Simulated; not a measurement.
Formation energy of fluorite-structured SnS2

Method: PBEsol, scalar-relativistic; no spin polarisation; PAW, 420 eV, 10×10×10 k-mesh, Gaussian smearing of 0.05 eV; PAW files: the program's generated set soft_2.

The structure was built from a prototype; whether the compound forms in it isn't claimed.

Symmetry: Fm-3m, No. 225, cubic system. Conventional cell: a = 6.393 Å, b = 6.393 Å, c = 6.393 Å, α = 90.00°, β = 90.00°, γ = 90.00°. Sn (site symmetry m-3m) is surrounded by 8 S at 2.77 Å. Around S (site symmetry -43m) lie 4 Sn at 2.77 Å. (Neighbours are counted to 15 % beyond the shortest distance.)

The elements were computed in their standard states with the same datasets, cutoff and functional. Tin is taken as white (β) tin. Total energies depend on the potentials used, so only differences within one code and one set of settings carry meaning.

Energy of the relaxed cell (3 atoms, smearing extrapolated to zero): -7719.283 eV. Elements, in eV/atom: Sn -5949.783, S -884.892.

Q: What is the formation energy?

A: [-7719.283 − (1 × -5949.783 + 2 × -884.892)] / 3 = 0.09 eV/atom, or 9 kJ per mole of atoms.

The value is for 0 K, without zero-point energy. Uncorrected semilocal values for oxides, chalcogenides and halides often miss by tenths of an eV an atom. A positive value means that this structure is unstable even against the elements at this level.

The PBEsol single point behind this (3 atoms in its input) needed 6.5 s of wall time on 4 threads (processor not recorded). The command was `dft run input.yaml --threads 4 --pin off --max-ram 4096MiB --backend cpu --events-out ev --progress --plain --runs-dir out`. The program was a development build.
